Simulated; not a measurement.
# CdO (wurtzite): gap against strain (epitaxial in the xy plane)

Wurtzite CdO, relaxed with r2SCAN in a plane-wave code, then strained (epitaxial in the xy plane; changes of length per length, axes as in the cell below) with the atoms relaxed again within the symmetry that is left. It is hexagonal, P6_3mc (No. 186); conventional cell a = 3.650 Å, c = 5.635 Å, 16.25 Å³ an atom. Cd is surrounded by 4 O at 2.19–2.22 Å; O is surrounded by 4 Cd at 2.19–2.22 Å. Values at 0 K without nuclear motion; spin polarisation is off, and the phase may be a hypothetical one.

```
CELL_PARAMETERS angstrom
3.65007 0.00000 0.00000
-1.82503 3.16105 0.00000
0.00000 0.00000 5.63499
ATOMIC_POSITIONS crystal
Cd 0.33333 0.66667 0.99052
Cd 0.66667 0.33333 0.49052
O 0.33333 0.66667 0.38448
O 0.66667 0.33333 0.88448
```

Gaps are the least over each mesh (HSE06 6×6×4 when unstrained) and the special points, which keep their unstrained names.

```
strain (%)  free normal strain (%)  gap, HSE06 (eV)  edges, HSE06
      -5.0                   +7.54            1.001             Γ
      -0.5                   +0.96            1.107             Γ
       0.0                    0.00            1.115             Γ
      +1.5                   -3.81            1.143             Γ
```

Between zero and the nearest strains the slope of the HSE06 gap against strain is +0.017 eV per percent for negative and +0.019 for positive strain.

Spin-orbit coupling is left out.

The meshes of the hybrids are coarse, so their gaps aren't converged to the digits shown.

Time and hardware: 4 timed runs behind this (HSE06 single point; inputs of 4 atoms) needed 94 s to 4.1 min of wall time each, on 2 to 4 threads of Arm Neoverse N1 (where recorded). Launch command of the longest: `dft run input.yaml --threads 2 --pin off --max-ram 2211MiB --backend cpu --events-out ev --progress --plain --runs-dir out`. Some hosts were shared with other jobs. The program was a development build.
